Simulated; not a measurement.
The elements of this relaxed trial crystal are hidden behind letters.

```
lattice vectors (Å)
   5.3800    0.0000    0.0000
   0.0000    5.3800    0.0000
   0.0000    0.0000    3.3260
fractional positions
X 0.7789 0.2211 0.5000
X 0.2211 0.7789 0.5000
X 0.2789 0.2789 0.0000
X 0.7211 0.7211 0.0000
Z 0.5000 0.5000 0.5000
Z 0.0000 0.0000 0.0000
```

These are results of DFT PBE, scalar-relativistic, plane waves, PAW, not measurements. Plane waves to 420 eV, a 6×6×10 mesh through Γ for the 6-atom cell and 0.10 eV Gaussian smearing; no spin polarisation.

* Space group: P4_2/mnm (No. 136)
* Conventional cell: a = 5.380 Å, c = 3.326 Å
* Volume per atom: 16.04 Å³
* Density: 6.33 g/cm³
* Formation energy: −0.18 eV/atom
* Gap on the 6×6×10 mesh of the 6-atom cell: 0 eV (a metal)

Energies are uncorrected and count from the elements' standard states at the same level.

**Question.** X is a d-block element of period 5 and Z is an s-block element of period 1. Which elements are they?

**Answer.** X = Zr, Z = H, so the formula is Zr2H, here in the anti-rutile type. Density times volume gives a mean mass of 6.33 × 16.04/1.6605 = 61.1 u per atom, and this set has 61.2 u. Among the elements that the hints allow, noble gases aside, only these give it. Zr is surrounded by 1 H at 2.12 Å, 2 H at 2.37 Å, 11 Zr at 3.18–3.36 Å and 2 Zr at 3.83 Å; around H lie 2 Zr at 2.12 Å and 4 Zr at 2.37 Å.

Symmetry constrained the relaxation, so the result can be a saddle point. Another cell of the same search, in Pn-3m, lies 78 meV/atom lower, so this cell isn't the stable form at this level.

Wall time of the runs with 6 atoms in the input, where recorded: PBE single point, 7.7 s; PBE cell relaxation (3 runs), 5.7 to 28 s each. They ran on one thread of Intel Xeon 6975P-C (Granite Rapids). Launch command: `dft run input.yaml --threads 1 --pin off --max-ram 2560MiB --backend cpu --events-out ev --progress --plain --runs-dir out`. The times give a sense of scale, and aren't a controlled comparison. The hosts were shared, and the program was a development build.
